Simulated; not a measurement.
Method: DFT PBE, scalar-relativistic, plane waves, PAW. Cutoff 420 eV, Γ-centred meshes of about 0.25 Å⁻¹ or finer for metals and 0.3 Å⁻¹ for insulators (2π included), Gaussian smearing. No spin polarisation.

These are static total energies at zero pressure.

Two relaxed structures of Sn3As2:

A.

Space group R-3m:H (No. 166). a = 4.183 Å, b = 4.183 Å, c = 26.231 Å, α = 90.00°, β = 90.00°, γ = 120.00°
```
atom  site  symmetry       x       y       z
  Sn    6c        3m  0.0000  0.0000  0.7900
  Sn    3a       -3m  0.0000  0.0000  0.0000
  As    6c        3m  0.6667  0.3333  0.9325
```

B.

Space group P-4m2 (No. 115). a = 4.263 Å, b = 4.263 Å, c = 7.529 Å, α = 90.00°, β = 90.00°, γ = 90.00°
```tsv
atom	site	symmetry	x	y	z
Sn	2g	2mm.	0.0000	0.5000	0.3367
Sn	1b	-4m2	0.5000	0.5000	0.0000
As	2g	2mm.	0.5000	0.0000	0.2863
```

Question: Which is lower in energy, and by how much?

Answer: A is lower, by 119 meV/atom. A has the anti-tetradymite type, space group R-3m (No. 166), 26.5 Å³/atom and no gap on its mesh; B has space group P-4m2 (No. 115), 27.4 Å³/atom and no gap. Counting As atoms around Sn (those within 1.25 times the shortest such distance or 1.15 times the sum of covalent radii; a slash parts the counts of unlike sites), A has Sn 3/6 and B has Sn 4/5. The denser one is the lower, and pressure would at first widen the difference. In A, Sn on a site of symmetry 3m has 3 As at 2.83 Å and 3 Sn at 3.32 Å; around Sn on a site of symmetry -3m lie 6 As at 2.99 Å; As is surrounded by 6 Sn at 2.83–2.99 Å. In B, Sn on a site of symmetry 2mm has 1 As at 2.84 Å, 4 As at 3.04 Å and 2 Sn at 3.31 Å; Sn on a site of symmetry -4m2 is surrounded by 4 As at 3.03 Å and 4 Sn at 3.31 Å; As has 1 Sn at 2.84 Å and 6 Sn at 3.03–3.04 Å. Both come from trial cells of a structure search.

With atoms moved at random, A came back. B had no clear such test and can be a saddle point.

Cost: of two of the runs behind this (PBE cell relaxation; inputs of 5 atoms), the shorter took 92 s of wall time and the longer 2.4 min, on one thread of Intel Xeon 6975P-C (Granite Rapids). Launch command: `dft run input.yaml --threads 1 --pin off --max-ram 2560MiB --backend cpu --events-out ev --progress --plain --runs-dir out`. The hosts were shared with other jobs. The program was a development build.
